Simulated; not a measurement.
## Is this Cd3Hg2Se5 stable against decomposition?

All numbers below come from DFT PBE, scalar-relativistic, plane waves, PAW. All cells share a 420 eV cutoff and Γ-centred k meshes spaced at most about 0.3 Å⁻¹ (about 0.25 or finer for metals, 2π included). No spin polarisation.

Formation energies are uncorrected and refer to the elements' standard structures at the same level. The references include crystalline Hg.

These are static total energies at zero pressure. For metals, differences of a few meV/atom aren't resolved. Spin–orbit coupling, which can matter for Hg, is left out. The reference form of Se is held partly by dispersion forces, which this level lacks.

The competitors are the elements and 9 reference phases of this chemical system (from databases or known types, among them Cd2Hg, Cd3Hg, CdHg, CdHg2, CdHg3, CdHgSe2, CdSe, CdSe2), relaxed at the same level; other known phases may be missing.

The candidate was reached from: Cd and Hg ordered on zinc blende sites.

```yaml
crystal:
  lattice:
    - [2.20055, 1.27049, 17.94796]
    - [-2.20055, 1.27049, 17.94796]
    - [0.00000, -2.54097, 17.94796]
  atoms:
    - { symbol: Cd, position: [0.19943, 0.19943, 0.19943] }
    - { symbol: Cd, position: [0.79996, 0.79996, 0.79996] }
    - { symbol: Cd, position: [0.40036, 0.40036, 0.40036] }
    - { symbol: Hg, position: [0.00042, 0.00042, 0.00042] }
    - { symbol: Hg, position: [0.59969, 0.59969, 0.59969] }
    - { symbol: Se, position: [0.64992, 0.64992, 0.64992] }
    - { symbol: Se, position: [0.24933, 0.24933, 0.24933] }
    - { symbol: Se, position: [0.84983, 0.84983, 0.84983] }
    - { symbol: Se, position: [0.45028, 0.45028, 0.45028] }
    - { symbol: Se, position: [0.05077, 0.05077, 0.05077] }
```

Question: Is it stable, and against what?

Answer: Too close to call. Its formation energy is -0.466 eV/atom. The lowest competing mixture at this composition is this:

```json
{"phase": "CdSe", "space group": "F-43m (No. 216)", "source": "Materials Project", "share of atoms": "0.6000", "ΔE_f (eV/atom)": "-0.633"}
{"phase": "HgSe", "space group": "F-43m (No. 216)", "source": "COD", "share of atoms": "0.4000", "ΔE_f (eV/atom)": "-0.219"}
```

The mixture lies at -0.467 eV/atom, and the candidate lies level with it within the noise. The candidate matches no cell in the subsets of the Crystallography Open Database and the Materials Project at hand.
